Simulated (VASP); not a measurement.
SmS:

```
CELL_PARAMETERS angstrom
4.02146 0.00000 0.00000
-2.01073 3.48268 0.00000
0.00000 0.00000 3.92474
ATOMIC_POSITIONS crystal
Sm 0.00000 0.00000 0.00000
S 0.66667 0.33333 0.50000
```

Measurements of this composition are mostly on another form, of space group No. 225.

Base run:

```yaml
Program: VASP 6.6.1
Functional: PBEsol
Potentials_or_basis: VASP PAW PBE potentials, release 64 (Sm, S)
Cutoff: 520 eV
k_mesh: 6 × 6 × 5
Occupations: gaussian, width 0.05 eV
Spin: collinear spin, random start
Starting_moments: "[4.38, 0.0] μB"
Hubbard_terms: Sm f U = 2 eV
```

Its results: band gap on the k mesh none (metal or under the smearing width); pressure -6.2 GPa; net moment 5.99 μB per cell; site moments Sm +5.59; S -0.07 μB.

**Question.** The run is repeated on the same cell with these changes: hubbard terms from Sm f U = 2 eV to none; moments at the start from [4.38, 0.0] to [-2.35, 0.0]. What comes out?

**Answer.** Band gap on the k mesh none (metal or under the smearing width); pressure -7.2 GPa; net moment -6.00 μB per cell; site moments Sm -5.58; S +0.08 μB.

Caveats: the magnetic or orbital state may not be the lowest; the PAW data sets were made with another functional, which shifts forces and pressure a little; spin-orbit coupling is left out, which moves the levels of the heavy elements; without U or exact exchange the f levels are misplaced, which can close gaps and shift moments and volumes (some runs).

Wall-clock times with 2 atoms in the input: PBEsol single point, 97 s; PBEsol+U single point, 2.3 min. They ran on one MPI rank of Intel Xeon 6975P-C (Granite Rapids). Launch command: `mpirun -np 1 vasp_std > vasp.out`. The times give a sense of scale, and aren't a controlled comparison. The hosts were shared, so the times are rough.
